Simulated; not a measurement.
The calculation used DFT PBE, scalar-relativistic, plane waves, PAW. Settings: cutoff 420 eV, Γ-centred meshes spaced at most about 0.3 Å⁻¹, and about 0.25 Å⁻¹ or finer for metals (2π included), Gaussian smearing. No spin polarisation in the final relaxations.

Temperature and zero-point effects are left out. All come from trial cells, and lower structures may exist.

Problem. Order these relaxed structures of GaTe₃S by energy, lowest first, with the energy over the lowest of them.
A.

```cif
data_structure
_symmetry_space_group_name_H-M 'Pm-3m'
_symmetry_Int_Tables_number 221
_cell_length_a 5.3363
_cell_length_b 5.3363
_cell_length_c 5.3363
_cell_angle_alpha 90.000
_cell_angle_beta 90.000
_cell_angle_gamma 90.000
_cell_volume 151.95
loop_
_atom_site_label
_atom_site_type_symbol
_atom_site_symmetry_multiplicity
_atom_site_Wyckoff_symbol
_atom_site_fract_x
_atom_site_fract_y
_atom_site_fract_z
_atom_site_occupancy
Ga1 Ga 1 a 0.00000 0.00000 0.00000 1
Te1 Te 3 c 0.00000 0.50000 0.50000 1
S1 S 1 b 0.50000 0.50000 0.50000 1
```

B.

```cif
data_structure
_symmetry_space_group_name_H-M 'Pmmm'
_symmetry_Int_Tables_number 47
_cell_length_a 3.7475
_cell_length_b 4.5869
_cell_length_c 7.7137
_cell_angle_alpha 90.000
_cell_angle_beta 90.000
_cell_angle_gamma 90.000
_cell_volume 132.60
loop_
_atom_site_label
_atom_site_type_symbol
_atom_site_symmetry_multiplicity
_atom_site_Wyckoff_symbol
_atom_site_fract_x
_atom_site_fract_y
_atom_site_fract_z
_atom_site_occupancy
Ga1 Ga 1 h 0.50000 0.50000 0.50000 1
Te1 Te 1 b 0.50000 0.00000 0.00000 1
Te2 Te 2 r 0.00000 0.50000 0.79169 1
S1 S 1 d 0.50000 0.00000 0.50000 1
```

C.

```cif
data_structure
_symmetry_space_group_name_H-M 'P4mm'
_symmetry_Int_Tables_number 99
_cell_length_a 4.9746
_cell_length_b 4.9746
_cell_length_c 7.4741
_cell_angle_alpha 90.000
_cell_angle_beta 90.000
_cell_angle_gamma 90.000
_cell_volume 184.96
loop_
_atom_site_label
_atom_site_type_symbol
_atom_site_symmetry_multiplicity
_atom_site_Wyckoff_symbol
_atom_site_fract_x
_atom_site_fract_y
_atom_site_fract_z
_atom_site_occupancy
Ga1 Ga 1 a 0.00000 0.00000 0.32942 1
Te1 Te 2 c 0.50000 0.00000 0.10264 1
Te2 Te 1 b 0.50000 0.50000 0.84848 1
S1 S 1 b 0.50000 0.50000 0.30643 1
```

D.

```cif
data_structure
_symmetry_space_group_name_H-M 'P4mm'
_symmetry_Int_Tables_number 99
_cell_length_a 5.3371
_cell_length_b 5.3371
_cell_length_c 6.0116
_cell_angle_alpha 90.000
_cell_angle_beta 90.000
_cell_angle_gamma 90.000
_cell_volume 171.24
loop_
_atom_site_label
_atom_site_type_symbol
_atom_site_symmetry_multiplicity
_atom_site_Wyckoff_symbol
_atom_site_fract_x
_atom_site_fract_y
_atom_site_fract_z
_atom_site_occupancy
Ga1 Ga 1 a 0.00000 0.00000 0.95357 1
Te1 Te 2 c 0.50000 0.00000 0.75538 1
Te2 Te 1 a 0.00000 0.00000 0.38939 1
S1 S 1 b 0.50000 0.50000 0.83627 1
```

Solution. D (0 meV/atom), B (79 meV/atom), C (150 meV/atom), A (227 meV/atom). Forms: D P4mm; B Pmmm; C P4mm; A antiperovskite type, Pm-3m. Counting Ga or Te atoms around S (for each partner element, those within 1.25 times its shortest distance or 1.15 times the sum of covalent radii, where it is the nearest in units of that sum or under 1.3; a plus sign parts groups by distance over the sum of covalent radii; the shortest distance is added where it exceeds 1.18 times the sum of covalent radii): D has S 4; B has S 2; C has S 4+1 from 2.9 Å; A has S 6. Even the lowest lies +0.14 eV/atom against the elements.

No dispersion correction is applied, so the spacing and binding between layers, chains or molecules are poorly described (P4mm at 37.0 Å³/atom), and this can change margins and order among such cells. Spin–orbit coupling, which can matter for Te, is left out. In P4mm at 34.2 Å³/atom, Pmmm, P4mm at 37.0 Å³/atom, Pm-3m an odd number of electrons in the primitive cell allows no gap without spin; a larger cell or a magnetic state could open one. A magnetic state wasn't ruled out in cells without spin, among them P4mm at 34.2 Å³/atom, Pmmm, P4mm at 37.0 Å³/atom, Pm-3m. Cells relaxed within their symmetry can be saddle points. Some structure types and database cells were kept out of the candidates from the start, so a known form may be missing.

Run times: 4 of the runs behind this (PBE cell relaxation; inputs of 5 atoms) needed 92 s to 12 min of wall time each, on one thread of Intel Xeon at 2.5 GHz (Skylake/Cascade Lake). Launch command: `dft run input.yaml --threads 1 --pin off --max-ram 2560MiB --backend cpu --events-out ev --progress --plain --runs-dir out`. The hosts were shared, and the program was a development build.
